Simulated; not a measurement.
**Photoemission of C(111) with OH on 25 % of the top atoms and H on the rest**

What would XPS and angle-resolved spectra of C(111) with OH on 25 % of the top atoms and H on the rest look like?

Calculated with an electronic-structure code; DFT, PBE, plane-wave PAW, default files, scalar-relativistic.

## 1. The structure

The cell holds 33 atoms: 8 H, 1 O and 24 C. Its edges and angles: a = 5.044 Å, b = 5.044 Å, c = 21.514 Å, α = 90.0°, β = 90.0°, γ = 60.0°. It derives from C. How the cell was made: terminated face; group: OH; share of top atoms: 0.25; rest: H; oxygen in back bonds: 0; lower face: H. Regions: ad, 5 atoms (1 O and 4 H); L1, 4 atoms (4 C); L2, 4 atoms (4 C); L3, 4 atoms (4 C); mid, 4 atoms (4 C); rest, 12 atoms (8 C and 4 H). Vacuum lies along c.

## 2. Relaxation

The cut or typed positions aren't at rest, and spectra shift with geometry, so the relaxation comes first. 12 atoms are held to stand for the bulk. A dipole correction cancels the field between unlike faces.

The input, input.yaml:

```yaml
crystal:
  lattice:
    - [5.044499777, 0.0, 0.0]
    - [2.5222498885, 4.3686649563, 0.0]
    - [0.0, 0.0, 21.5136689229]
  atoms:
    - { symbol: H, position: [0.174447426, 0.0, 0.674625466] }
    - { symbol: O, position: [0.0, 0.0, 0.656032636] }
    - { symbol: H, position: [0.5, 0.0, 0.639763909] }
    - { symbol: H, position: [0.0, 0.5, 0.639763909] }
    - { symbol: H, position: [0.5, 0.5, 0.639763909] }
    - { symbol: C, position: [0.0, 0.0, 0.592352191] }
    - { symbol: C, position: [0.5, 0.0, 0.592352191] }
    - { symbol: C, position: [0.0, 0.5, 0.592352191] }
    - { symbol: C, position: [0.5, 0.5, 0.592352191] }
    - { symbol: C, position: [0.833333333, 0.333333333, 0.568420796] }
    - { symbol: C, position: [0.333333333, 0.333333333, 0.568420796] }
    - { symbol: C, position: [0.833333333, 0.833333333, 0.568420796] }
    - { symbol: C, position: [0.333333333, 0.833333333, 0.568420796] }
    - { symbol: C, position: [0.833333333, 0.333333333, 0.496626612] }
    - { symbol: C, position: [0.333333333, 0.333333333, 0.496626612] }
    - { symbol: C, position: [0.833333333, 0.833333333, 0.496626612] }
    - { symbol: C, position: [0.333333333, 0.833333333, 0.496626612] }
    - { symbol: C, position: [0.166666667, 0.166666667, 0.472695217] }
    - { symbol: C, position: [0.666666667, 0.166666667, 0.472695217] }
    - { symbol: C, position: [0.166666667, 0.666666667, 0.472695217] }
    - { symbol: C, position: [0.666666667, 0.666666667, 0.472695217] }
    - { symbol: C, position: [0.166666667, 0.166666667, 0.400901033] }
    - { symbol: C, position: [0.666666667, 0.166666667, 0.400901033] }
    - { symbol: C, position: [0.166666667, 0.666666667, 0.400901033] }
    - { symbol: C, position: [0.666666667, 0.666666667, 0.400901033] }
    - { symbol: C, position: [0.0, 0.0, 0.376969639] }
    - { symbol: C, position: [0.5, 0.0, 0.376969639] }
    - { symbol: C, position: [0.0, 0.5, 0.376969639] }
    - { symbol: C, position: [0.5, 0.5, 0.376969639] }
    - { symbol: H, position: [0.0, 0.0, 0.325374534] }
    - { symbol: H, position: [0.5, 0.0, 0.325374534] }
    - { symbol: H, position: [0.0, 0.5, 0.325374534] }
    - { symbol: H, position: [0.5, 0.5, 0.325374534] }
kpoints:
  mp_grid: { grid: [6, 6, 1] }
scf:
  occupations: { method: fermi_dirac, width: 0.02 }
  n_extra_bands: 23
hamiltonian:
  xc: pbe
  pseudopotentials: { kind: paw }
output:
  forces: true
  write_potential: true
  volumetric_format: []
efield:
  axis: 3
  dipole_correction: true
relax:
  f_tol: 0.03
  max_steps: 70
  constraints: [{ sites: [21, 22, 23, 24, 25, 26, 27, 28, 29, 30, 31, 32] }]
```

The run is started by

```
> dft run input.yaml --threads 4 --pin off --max-ram 11264MiB --backend cpu --events-out ev --progress --plain --runs-dir out
```

Numbers of over 12 decimals in the logs are rounded to 6 here.

What it wrote:

```text
scf.n_extra_bands = 23 over 55 filled bands (N_el = 110.0): the run solves 78 bands
Engine: dft, aarch64-unknown-linux-gnu
Pseudopotentials: kind: paw
Pseudopotential: H, paw, valence charge 1, recommended cutoff 420 eV (normal), H.paw
Pseudopotential: O, paw, valence charge 6, recommended cutoff 420 eV (normal), O.paw
Pseudopotential: C, paw, valence charge 4, recommended cutoff 420 eV (normal), C.paw
Functional definition: PBE
  parameter kappa = 0.804
  parameter beta = 0.066725
  exchange = pbe_x(kappa = kappa, mu = beta*pi^2/3)
  correlation = pbe_c(beta = beta)
Crystal: 33 atoms, lattice volume = 474.112 Å³
Basis set: ecut = 420 eV, 9317 PW (Γ), exchange–correlation on 72×72×288 points (8 copies of the dense FFT grid, shifted against one another)
Bands: 78, of which v1, the nominal top of the filled ones, is band 55 counted from 1 (54 counted from 0)
Symmetry: 1 space group operations
Space group: P1 (ITA 1), of the structure as read, at distance tolerance 7.8e-5 Å
k-points: 20 of 36 (time reversal used)
Non-local potential: H, projectors of the file, l = 0: 2, l = 1: 1
Non-local potential: O, projectors of the file, l = 0: 2, l = 1: 2, l = 2: 1
Non-local potential: C, projectors of the file, l = 0: 2, l = 1: 2, l = 2: 1
PAW form: soft (Blöchl's): semilocal exchange-correlation on the pseudo side does not see the compensation charge
PAW one-centre angular grid: H, 110 points (default); XC on 64 Gauss nodes
PAW one-centre angular grid: O, 110 points (default); XC on 64 Gauss nodes
PAW one-centre angular grid: C, 110 points (default); XC on 64 Gauss nodes
Initial density: superposition of atomic densities (neutral atoms: chi_scale 0, normalization atom), corrected by the library's trained network
Initial wavefunctions: pseudopotential atomic-orbital guess
Functional: x = pbe(κ = 0.804, μ = 0.219515), c = pbe(β = 0.066725)
SCF iter   1: F=—  HF=-6714.942605 eV  |F-HF|=—  |Δ(HF+E_count)|=         —  Δρ=3.34e-3  dr2=1.86e-1  ethr=1.77e-3  p=0.050 e·Å  D=1.92e-2 V/Å  ΔV_dip=-0.41 eV  dr2_dipole=2.49e-2  V_vac-E_F(+/−)=2.77/3.18 eV  ⟨swp⟩=15.9  Hψ=12893  notcnv=0  defer=191
efield: sawtooth ramp at fractional position 0.9500 (placed from the atoms, in the widest stretch of the axis that holds none; the zero of the levels goes with the place), width 0.1000; the density the first Hamiltonian is built on has a dipole p = 0.050 e·Å; the dipole correction subtracts the counter field D = 1.92e-2 V/Å, which shifts the + side's vacuum level by -0.41 eV against the − side's; the planar-averaged density in the ramp window peaks in size at 1.3e-4 e/Å³
preconditioner: auto → Resta (q_TF=auto, 2.139 Å⁻¹)  ε∞=2.4  [insulator: Δε(μ)=2.911 eV  Ē_g=15.344 eV  σ=0.020 eV  W_gap=1.00  n_scr=80 (ndim 8)  ℏωp=17.9 eV  f_vac=0.575  D(μ)=0.00/eV (n_scr^D=0)  ε∞_Penn≈2.4  vacuum switching on, ρ_ref=1.7e-2 e/Å³]
SCF iter   2: F=—  HF=-6714.908287 eV  |F-HF|=—  |Δ(HF+E_count)|=   3.43e-2  Δρ=2.41e-3  dr2=2.40e-2  ethr=1.69e-4  p=-0.034 e·Å  D=-1.29e-2 V/Å  ΔV_dip=0.28 eV  dr2_dipole=1.18e-3  V_vac-E_F(+/−)=2.73/2.46 eV  ⟨swp⟩=3.2  Hψ=2501  notcnv=0  defer=361
SCF iter   3: F=—  HF=-6714.907536 eV  |F-HF|=—  |Δ(HF+E_count)|=   7.51e-4  Δρ=1.16e-3  dr2=5.89e-3  ethr=2.18e-5  p=-0.018 e·Å  D=-6.79e-3 V/Å  ΔV_dip=0.15 eV  dr2_dipole=7.46e-5  V_vac-E_F(+/−)=2.55/2.40 eV  ⟨swp⟩=3.3  Hψ=2093  notcnv=0  defer=361
SCF iter   4: F=—  HF=-6714.908340 eV  |F-HF|=—  |Δ(HF+E_count)|=   8.04e-4  Δρ=2.32e-4  dr2=5.18e-4  ethr=5.36e-6  p=-0.026 e·Å  D=-9.91e-3 V/Å  ΔV_dip=0.21 eV  dr2_dipole=5.22e-5  V_vac-E_F(+/−)=2.45/2.24 eV  ⟨swp⟩=4.5  Hψ=2648  notcnv=0  defer=361
SCF iter   5: F=—  HF=-6714.908263 eV  |F-HF|=—  |Δ(HF+E_count)|=   7.73e-5  Δρ=9.28e-5  dr2=3.23e-5  ethr=4.71e-7  p=-0.023 e·Å  D=-8.64e-3 V/Å  ΔV_dip=0.19 eV  dr2_dipole=7.90e-7  V_vac-E_F(+/−)=2.42/2.23 eV  ⟨swp⟩=2.6  Hψ=2596  notcnv=0  defer=361
SCF iter   6: F=-6714.908288 eV  HF=-6714.908293 eV  |F-HF|=5.21e-6  |Δ(HF+E_count)|=   3.05e-5  Δρ=4.98e-5  dr2=8.70e-6  ethr=2.05e-8  p=-0.023 e·Å  D=-8.68e-3 V/Å  ΔV_dip=0.19 eV  dr2_dipole=6.33e-9  V_vac-E_F(+/−)=2.42/2.23 eV  ⟨swp⟩=12.3  Hψ=15141  notcnv=0
SCF 1 converged in 6 iterations: F = -6714.908288 eV  dr2 = 8.70e-6
  greatest PAW one-centre occupation: 0.864 electrons in one spin orbital (limit 2), on the O atom at site 1 (counted from 0), in its partial waves of l = 0
relax step   1: F+E_penalty+E_count = -6714.90828784 eV  Δ(F+E_penalty+E_count) = +0.000e0 eV  max|allowed force component| = 3.886e0 eV/Å  Δτ_max = 0.0000 Å  (6 SCF iters, dr2 threshold 2.25e-5 eV, accepted)
Initial density: handed on by an earlier stage of this run
Initial wavefunctions: those handed on with the density
iter 1 solved again at ethr=1.31e-4 eV; its pass at ethr=3.10e-3 eV (dr2=1.44e-1 eV) is discarded
SCF iter   1: F=—  HF=-6715.378463 eV  |F-HF|=—  |Δ(HF+E_count)|=         —  Δρ=8.29e-3  dr2=1.39e-1  ethr=1.31e-4  p=-0.023 e·Å  D=-8.68e-3 V/Å  ΔV_dip=0.19 eV  dr2_dipole=3.14e-5  V_vac-E_F(+/−)=2.43/2.25 eV  ⟨swp⟩=2.0  Hψ=6252  notcnv=0  defer=360
efield: sawtooth ramp at fractional position 0.9500 (handed on by an earlier solve), width 0.1000; the density the first Hamiltonian is built on has a dipole p = -0.023 e·Å; the dipole correction subtracts the counter field D = -8.68e-3 V/Å, which shifts the + side's vacuum level by +0.19 eV against the − side's; the planar-averaged density in the ramp window peaks in size at 1.6e-6 e/Å³
preconditioner: auto → Resta (q_TF=auto, 2.139 Å⁻¹)  ε∞=2.4  [insulator: Δε(μ)=2.784 eV  Ē_g=15.088 eV  σ=0.020 eV  W_gap=1.00  n_scr=80 (ndim 8)  ℏωp=17.9 eV  f_vac=0.578  D(μ)=0.00/eV (n_scr^D=0)  ε∞_Penn≈2.4  vacuum switching on, ρ_ref=1.7e-2 e/Å³]
SCF iter   2: F=—  HF=-6715.349778 eV  |F-HF|=—  |Δ(HF+E_count)|=   2.87e-2  Δρ=3.77e-3  dr2=2.35e-2  ethr=1.26e-4  p=-0.025 e·Å  D=-9.65e-3 V/Å  ΔV_dip=0.21 eV  dr2_dipole=3.06e-4  V_vac-E_F(+/−)=2.46/2.26 eV  ⟨swp⟩=3.0  Hψ=2474  notcnv=0  defer=360
SCF iter   3: F=—  HF=-6715.348224 eV  |F-HF|=—  |Δ(HF+E_count)|=   1.55e-3  Δρ=1.15e-3  dr2=3.38e-3  ethr=2.14e-5  p=-0.038 e·Å  D=-1.46e-2 V/Å  ΔV_dip=0.31 eV  dr2_dipole=1.68e-4  V_vac-E_F(+/−)=2.54/2.23 eV  ⟨swp⟩=2.6  Hψ=2658  notcnv=0  defer=360
SCF iter   4: F=—  HF=-6715.347792 eV  |F-HF|=—  |Δ(HF+E_count)|=   4.33e-4  Δρ=2.72e-4  dr2=1.58e-4  ethr=3.08e-6  p=-0.032 e·Å  D=-1.24e-2 V/Å  ΔV_dip=0.27 eV  dr2_dipole=2.50e-6  V_vac-E_F(+/−)=2.51/2.24 eV  ⟨swp⟩=2.0  Hψ=2521  notcnv=0  defer=360
[...]
preconditioner: auto → Resta (q_TF=auto, 2.139 Å⁻¹)  ε∞=2.4  [insulator: Δε(μ)=2.864 eV  Ē_g=15.127 eV  σ=0.020 eV  W_gap=1.00  n_scr=80 (ndim 8)  ℏωp=17.9 eV  f_vac=0.577  D(μ)=0.00/eV (n_scr^D=0)  ε∞_Penn≈2.4  vacuum switching on, ρ_ref=1.7e-2 e/Å³]
SCF iter   2: F=—  HF=-6715.431138 eV  |F-HF|=—  |Δ(HF+E_count)|=   7.30e-5  Δρ=1.00e-5  dr2=3.39e-7  ethr=1.15e-9  p=-0.064 e·Å  D=-2.43e-2 V/Å  ΔV_dip=0.52 eV  dr2_dipole=3.44e-9  V_vac-E_F(+/−)=2.77/2.24 eV  ⟨swp⟩=2.0  Hψ=2289  notcnv=0  defer=351
SCF iter   3: F=-6715.431138 eV  HF=-6715.431138 eV  |F-HF|=8.75e-9  |Δ(HF+E_count)|=   2.34e-7  Δρ=4.76e-6  dr2=9.46e-8  ethr=9.09e-11  p=-0.064 e·Å  D=-2.43e-2 V/Å  ΔV_dip=0.52 eV  dr2_dipole=3.88e-9  V_vac-E_F(+/−)=2.77/2.24 eV  ⟨swp⟩=10.4  Hψ=11104  notcnv=0
SCF 12 converged in 3 iterations: F = -6715.431138 eV  dr2 = 9.46e-8
relax step  12: F+E_penalty+E_count = -6715.43113845 eV  Δ(F+E_penalty+E_count) = -2.759e-7 eV  max|allowed force component| = 4.901e-3 eV/Å  Δτ_max = 0.0000 Å  (3 SCF iters, accepted)
NSCF: frozen V_eff on 20 k-points
the band table was solved once a step of the walk had ended and its energy, with any forces and stress, was formed, with the checks that follow a solve (11943 applications of the Hamiltonian). They found nothing against the state; the energy, forces and stress were not computed again (output.eigenvalues in the input reference)
WARN: The output density's exchange-correlation potential varies sharply where the density is thin. Do not read a vacuum level from v_tot or v_xc, or from such a field of the output density. On a cell that repeats whose density bears no net charge and no dipole along the vacuum's axis use v_es (v_loc + v_h of the components); under efield.dipole_correction with no amplitude use v_es + v_field, which holds any externa [...]
SCF converged after 3 iterations
Free energy (F): -6715.431138 eV
Harris-Foulkes:  -6715.431138 eV  (|F-HF|=8.75e-9)
Internal energy: -6715.431138 eV  (E = F + TS)
E sigma→0 (E₀):  -6715.431138 eV
Fermi energy:    2.767263 eV
Dipole field:    D = -0.024279 V/Å  (p = -0.063614 e·Å, saw-weighted, corrected)
Work function:   Φ+ = 2.7660 eV   Φ− = 2.2437 eV
Levels:          The Fermi level and band energies are counted from a zero that moves with the ramp; work functions are not
--- Per-component energies (eV) ---
  E_band       = -781.327017
  E_kinetic    = 2495.839099
  E_local      = -81635.380856  (includes V_loc(G=0)·N_el)
  E_nonlocal   = 702.278803
  E_hartree    = 39746.591438
  E_xc         = -1312.787936
  E_vxc        = -1635.207566  (∫ρ·V_xc dr)
  E_paw        = -2544.335744  (= ΣΔE_a)
  E_vpaw       = -201.708720  (= ΣTr[D̂ρ^β])
  E_aug_tail   = -0.008089  (compensation charges beyond the density's cutoff)
  E_efield     = 0.000772  (sawtooth field / dipole correction)
  E_vefield    = -0.317012  (∫n·V_field dr)
  E_ewald      = 35832.371375
  E_smearing   = -0.000000  (= −TS)
  E_closure    = -0.000000  (closes the sum)
  Σ components = -6715.431138   (vs F -6715.431138, Δ=0.00e0)
--- Forces (eV/Å), atoms counted from 1 ---
  atom   1  H      0.00009899     0.00327809     0.00490118
  atom   2  O      0.00027912    -0.00002586    -0.00299526
  atom   3  H     -0.00162657     0.00083964     0.00299185
  atom   4  H      0.00027290    -0.00069359     0.00237312
  atom   5  H      0.00113395     0.00018038     0.00302358
  atom   6  C     -0.00039529    -0.00005133    -0.00246520
  atom   7  C      0.00019277     0.00014460    -0.00055651
  atom   8  C      0.00005909    -0.00052394     0.00015931
  atom   9  C      0.00002951     0.00011158    -0.00111732
  atom  10  C     -0.00059535     0.00021804    -0.00141344
  atom  11  C      0.00029765    -0.00001288    -0.00009987
  atom  12  C     -0.00191029    -0.00073547    -0.00081553
  atom  13  C     -0.00000625    -0.00040186    -0.00098530
  atom  14  C     -0.00041738     0.00040062    -0.00072636
  atom  15  C      0.00031636     0.00008579    -0.00109935
  atom  16  C      0.00063491     0.00022104    -0.00043248
  atom  17  C     -0.00018640    -0.00031486    -0.00118747
  atom  18  C      0.00010907    -0.00029449    -0.00035989
  atom  19  C     -0.00010812    -0.00017988     0.00002592
  atom  20  C     -0.00002538    -0.00008548     0.00007083
  atom  21  C     -0.00002132    -0.00008981     0.00017249
  atom  22  C     -0.01114592    -0.00833387    -0.90661078
  atom  23  C      0.00980630    -0.00682449    -0.90576922
  atom  24  C      0.00063860     0.01124020    -0.90438185
  atom  25  C      0.00161395     0.00131684    -0.84096952
  atom  26  C      0.00068849     0.00048539     0.76379577
  atom  27  C     -0.00054750     0.00106261     0.78078606
  atom  28  C      0.00057817    -0.00102932     0.78195536
  atom  29  C      0.00001279    -0.00008715     0.78340464
  atom  30  H     -0.00042319    -0.00035876     0.11091466
  atom  31  H      0.00029724    -0.00115394     0.11223455
  atom  32  H     -0.00076327     0.00074723     0.11237388
  atom  33  H      0.00121711     0.00066196     0.11276085
  max |Σ_I F_I| component: 2.03e-4 eV/Å
--- Band table (eV; the first three rows and the last of 20) ---
  k-point 0: bands = [... 51 lower, 0.2537, 0.3223, 1.3047, 1.3329, 4.1973, 4.4719, 5.5746, 6.3320, ... 19 higher]
  k-point 1: bands = [... 51 lower, -0.1711, -0.0310, 0.6256, 1.0537, 4.3692, 4.6333, 5.7643, 6.4904, ... 19 higher]
  k-point 2: bands = [... 51 lower, -0.8656, -0.6753, -0.2243, 0.4048, 4.8598, 5.0884, 6.3064, 6.3995, ... 19 higher]
  k-point 19: bands = [... 51 lower, -0.7141, -0.6264, -0.3701, -0.2010, 5.5978, 5.6150, 5.7179, 6.4072, ... 19 higher]
--- Relaxed structure (12 steps of the walk, 10 accepted, 0 SCFs on fresh bases) ---
  F+E_penalty+E_count = -6715.43113845 eV   max|allowed force component| = 4.901e-3 eV/Å
  atoms:
    - { symbol: H, position: [0.099090, 0.085861, 0.675961] }
    - { symbol: O, position: [-0.011014, -0.010677, 0.659441] }
    - { symbol: H, position: [0.505709, -0.00034914, 0.642851] }
    - { symbol: H, position: [-0.000398223, 0.505082, 0.642840] }
    - { symbol: H, position: [0.499516, 0.498880, 0.642837] }
    - { symbol: C, position: [-0.000520091, -0.00065733, 0.592538] }
    - { symbol: C, position: [0.499558, 0.000345404, 0.591504] }
    - { symbol: C, position: [0.000402361, 0.499433, 0.591511] }
    - { symbol: C, position: [0.499797, 0.499603, 0.591648] }
    - { symbol: C, position: [0.832715, 0.333668, 0.568906] }
    - { symbol: C, position: [0.333367, 0.333316, 0.568639] }
    - { symbol: C, position: [0.833038, 0.832876, 0.568837] }
    - { symbol: C, position: [0.333777, 0.832572, 0.568927] }
    - { symbol: C, position: [0.833695, 0.332662, 0.496734] }
    - { symbol: C, position: [0.333309, 0.333260, 0.496621] }
    - { symbol: C, position: [0.833666, 0.833635, 0.496707] }
    - { symbol: C, position: [0.332707, 0.833658, 0.496741] }
    - { symbol: C, position: [0.166661, 0.166633, 0.472724] }
    - { symbol: C, position: [0.666662, 0.166698, 0.472729] }
    - { symbol: C, position: [0.166729, 0.666630, 0.472733] }
    - { symbol: C, position: [0.666671, 0.666637, 0.472895] }
    - { symbol: C, position: [0.166667, 0.166667, 0.400901033] }
    - { symbol: C, position: [0.666667, 0.166667, 0.400901033] }
    - { symbol: C, position: [0.166666667, 0.666667, 0.400901033] }
    - { symbol: C, position: [0.666667, 0.666667, 0.400901033] }
    - { symbol: C, position: [0.0, 0.0, 0.376969639] }
    - { symbol: C, position: [0.5, 0.0, 0.376969639] }
    - { symbol: C, position: [-5.551115123125783e-17, 0.500000, 0.376969639] }
    - { symbol: C, position: [0.500000, 0.500000, 0.376969639] }
    - { symbol: H, position: [0.0, 0.0, 0.325374534] }
    - { symbol: H, position: [0.5, 0.0, 0.325374534] }
    - { symbol: H, position: [-5.551115123125783e-17, 0.500000, 0.325374534] }
    - { symbol: H, position: [0.500000, 0.500000, 0.325374534] }
```

Elapsed: 2.8 min, on 4 threads of Arm Neoverse V2, shared host; peak memory 1.3 GiB.

The steps of the relaxation:

| step | energy less that of the first step (eV) | largest force component (eV/Å) |
| --- | --- | --- |
| 1 | 0.0000 | 3.8856 |
| 2 | -0.4395 | 1.1210 |
| 3 | -0.5093 | 0.4370 |
| 4 | -0.5155 | 0.0860 |
| 5 | -0.5190 | 0.1234 |
| 6 | -0.4691 | 1.6922 |
| 7 | -0.5216 | 0.0214 |
| 8 | -0.5212 | 0.3201 |
| 9 | -0.5223 | 0.0281 |
| 10 | -0.5225 | 0.1256 |
| 11 | -0.5229 | 0.0051 |
| 12 | -0.5229 | 0.0049 |

Relaxation steps 6, 8 were tried and not accepted.

The atoms that moved most (Å):

| atom | dx | dy | dz | length |
| --- | --- | --- | --- | --- |
| H1 | -0.164 | 0.375 | 0.029 | 0.410 |
| O2 | -0.082 | -0.047 | 0.073 | 0.120 |
| H3 | 0.028 | -0.002 | 0.066 | 0.072 |
| H4 | 0.011 | 0.022 | 0.066 | 0.071 |
| H5 | -0.005 | -0.005 | 0.066 | 0.066 |
| C7 | -0.001 | 0.002 | -0.018 | 0.018 |
| C8 | 0.001 | -0.002 | -0.018 | 0.018 |
| C9 | -0.002 | -0.002 | -0.015 | 0.015 |

This step gave:

```yaml
free_energy: -6715.4311 eV
fermi_energy: 2.767 eV
symmetry_operations: 1
gap_on_the_k_mesh: 2.864 eV
ionisation_potential_upper_face: 4.201 eV
upper_vacuum_level_less_the_lowest_empty_level_kohn_sham_affinity: 1.337 eV
ionisation_potential_lower_face: 3.678 eV
```

The relaxation ends 16 meV an atom lower, with a largest force component of 0.0049 eV/Å on the free atoms.

[end of part 1 of 3]

[Logs are printed without paths, hosts, clocks, repeated set-up lines and the standing remarks that a program may print on its own settings, such as how far it seeks lower states.]

[Hosts, paths, dates, database ids (printed as entryN), source tags and the programs' standing remarks are cut or masked in the printed files.]

[Maps of the electrostatic potential energy from the program leave out the sawtooth potential of an applied field or a dipole correction, so their vacuum need not be flat; work functions include it.]
